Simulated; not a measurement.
A run on Ba3MgF8 on the sites of the fluorite structure (relaxed group Cmmm) left the output below. The start is a rough guess from atomic radii.

The cell given to it:
```
CELL_PARAMETERS angstrom
4.11851 -5.82445 0.00000
4.11851 5.82445 0.00000
0.00000 0.00000 4.11851
ATOMIC_POSITIONS crystal
Mg 0.00000 0.00000 0.00000
F 0.37500 0.62500 0.50000
F 0.12500 0.87500 0.50000
Ba 0.50000 0.00000 0.50000
F 0.87500 0.62500 0.00000
F 0.62500 0.87500 0.00000
Ba 0.00000 0.50000 0.50000
F 0.37500 0.12500 0.00000
F 0.12500 0.37500 0.00000
Ba 0.50000 0.50000 0.00000
F 0.87500 0.12500 0.50000
F 0.62500 0.37500 0.50000
```

Abridged output:
```
Pseudopotential: Mg, paw, valence charge 10, recommended cutoff 420 eV
Pseudopotential: F, paw, valence charge 7, recommended cutoff 420 eV
Pseudopotential: Ba, paw, valence charge 10, recommended cutoff 420 eV
Crystal: 12 atoms, lattice volume = 197.590 Å³
Basis set: ecut = 420 eV, 3843 PW (Γ)
Bands: 60, of which v1, the nominal top of the filled ones, is band 48 counted from 1 (47 counted from 0)
Symmetry: 8 space group operations
Space group: Cmmm (ITA 65)
k-points: 28 of 96
preconditioner: auto → Resta (q_TF=auto, 2.419 Å⁻¹)  ε∞=3.2  [insulator: Δε(μ)=5.163 eV  σ=0.020 eV  ℏωp=24.8 eV]
relax step 1: F+E_penalty+E_count = -26259.17193691 eV  max|allowed force component| = 1.787e0 eV/Å  Δτ_max = 0.0000 Å  P = +9.426 GPa  Ω = 197.590 Å³
relax step 2: F+E_penalty+E_count = -26260.59838225 eV  max|allowed force component| = 4.970e-1 eV/Å  Δτ_max = 0.1950 Å  P = -1.416 GPa  Ω = 217.107 Å³
relax step 3: F+E_penalty+E_count = -26260.79735639 eV  max|allowed force component| = 2.029e-1 eV/Å  Δτ_max = 0.1285 Å  P = -0.227 GPa  Ω = 211.356 Å³
relax step 4: F+E_penalty+E_count = -26260.85169418 eV  max|allowed force component| = 2.021e-1 eV/Å  Δτ_max = 0.0422 Å  P = +0.212 GPa  Ω = 210.274 Å³
relax step 5: F+E_penalty+E_count = -26260.87654116 eV  max|allowed force component| = 6.321e-2 eV/Å  Δτ_max = 0.0405 Å  P = +0.271 GPa  Ω = 210.393 Å³
relax step 6: F+E_penalty+E_count = -26260.87776205 eV  max|allowed force component| = 1.290e-2 eV/Å  Δτ_max = 0.0133 Å  P = +0.037 GPa  Ω = 211.163 Å³
relax step 7: F+E_penalty+E_count = -26260.87757609 eV  max|allowed force component| = 4.024e-3 eV/Å  Δτ_max = 0.0027 Å  P = +0.009 GPa  Ω = 211.260 Å³
relax step 8: F+E_penalty+E_count = -26260.95288023 eV  max|allowed force component| = 3.135e-3 eV/Å  Δτ_max = 0.0000 Å  P = +0.663 GPa  Ω = 211.260 Å³  (SCF on a basis re-selected at this cell)
relax step 9: F+E_penalty+E_count = -26260.95672252 eV  max|allowed force component| = 5.862e-3 eV/Å  Δτ_max = 0.0120 Å  P = +0.104 GPa  Ω = 213.397 Å³
relax step 10: F+E_penalty+E_count = -26260.95493688 eV  max|allowed force component| = 1.071e-3 eV/Å  Δτ_max = 0.0044 Å  P = -0.051 GPa  Ω = 214.076 Å³
relax step 11: F+E_penalty+E_count = -26260.95570528 eV  max|allowed force component| = 1.890e-3 eV/Å  Δτ_max = 0.0014 Å  P = +0.002 GPa  Ω = 213.855 Å³
relax step 12: F+E_penalty+E_count = -26260.96464525 eV  max|allowed force component| = 1.755e-3 eV/Å  Δτ_max = 0.0000 Å  P = +0.030 GPa  Ω = 213.855 Å³  (SCF on a basis re-selected at this cell)
relax step 13: F+E_penalty+E_count = -26260.96433714 eV  max|allowed force component| = 2.326e-3 eV/Å  Δτ_max = 0.0023 Å  P = -0.003 GPa  Ω = 214.041 Å³
relax step 14: F+E_penalty+E_count = -26260.96473079 eV  max|allowed force component| = 2.322e-3 eV/Å  Δτ_max = 0.0000 Å  P = -0.002 GPa  Ω = 214.041 Å³  (SCF on a basis re-selected at this cell)
Free energy (F): -26260.964731 eV
Fermi energy:    6.601254 eV
--- Forces (eV/Å), atoms counted from 1 ---
  atom   1  Mg      0.00000      0.00000      0.00000
  atom   2  F       0.00000    -0.00074      0.00000
  atom   3  F       0.00000      0.00232      0.00000
  atom   4  Ba      0.00000      0.00000      0.00000
  atom   5  F       0.00174      0.00138      0.00000
  atom   6  F       0.00174    -0.00138      0.00000
  atom   7  Ba      0.00000      0.00000      0.00000
  atom   8  F     -0.00174      0.00138      0.00000
  atom   9  F     -0.00174    -0.00138      0.00000
  atom  10  Ba      0.00000      0.00000      0.00000
  atom  11  F       0.00000    -0.00232      0.00000
  atom  12  F       0.00000      0.00074      0.00000
--- Stress (GPa, compression-positive) ---
       -0.035129       0.000000       0.000000
        0.000000       0.009878       0.000000
        0.000000       0.000000       0.020309
  P = ⅓ Tr σ = -0.0016 GPa (-0.016 kbar)
--- Relaxed structure (11 steps of the walk, 11 accepted, 3 SCFs on fresh bases) ---
  F+E_penalty+E_count = -26260.96473079 eV   max|allowed force component| = 2.322e-3 eV/Å
  cell:  # Å, volume = 214.0413 Å³
    - [4.081071, -5.950518, 0.000000]
    - [4.081071, 5.950518, 0.000000]
    - [0.000000, 0.000000, 4.406955]
  atoms:
    - { symbol: Mg, position: [0.000000, 0.000000, 0.000000] }
    - { symbol: F, position: [0.380919, 0.619081, 0.500000] }
    - { symbol: F, position: [0.112604, 0.887396, 0.500000] }
    - { symbol: Ba, position: [0.500000, 0.000000, 0.500000] }
    - { symbol: F, position: [0.905010, 0.677311, 0.000000] }
    - { symbol: F, position: [0.677311, 0.905010, 0.000000] }
    - { symbol: Ba, position: [0.000000, 0.500000, 0.500000] }
    - { symbol: F, position: [0.322689, 0.094990, 0.000000] }
    - { symbol: F, position: [0.094990, 0.322689, 0.000000] }
    - { symbol: Ba, position: [0.500000, 0.500000, 0.000000] }
    - { symbol: F, position: [0.887396, 0.112604, 0.500000] }
    - { symbol: F, position: [0.619081, 0.380919, 0.500000] }
```

Problem. Which of these blocks stood in the input: relax, gw, phonons, dielectric, magnetization (spin_orbit)?

Solution. relax. The relax steps with a changing cell volume need the relax block with cell.

Problem. Which k mesh was typed?

Solution. 4×4×6, Γ-centred. This is one of several that fit.

Problem. How were the bands filled?

Solution. With smearing of width σ = 0.02 eV (Fermi-Dirac in this run).

Problem. Which functional?

Solution. PBE. The lines shown narrow the functional down without fixing it; this is the one that was run.

Problem. It ran on 1 × NVIDIA H100 80GB HBM3 with 2 threads of AMD EPYC 7R13 Processor (Zen 3), on a shared host, load about 1.9 per core. About how long did it take, and how much host memory at the peak?

Solution. About 41 s, with a peak of 1.2 GiB.

Computed, not measured; no magnetism was allowed, and whether the structure is a known phase isn't checked.
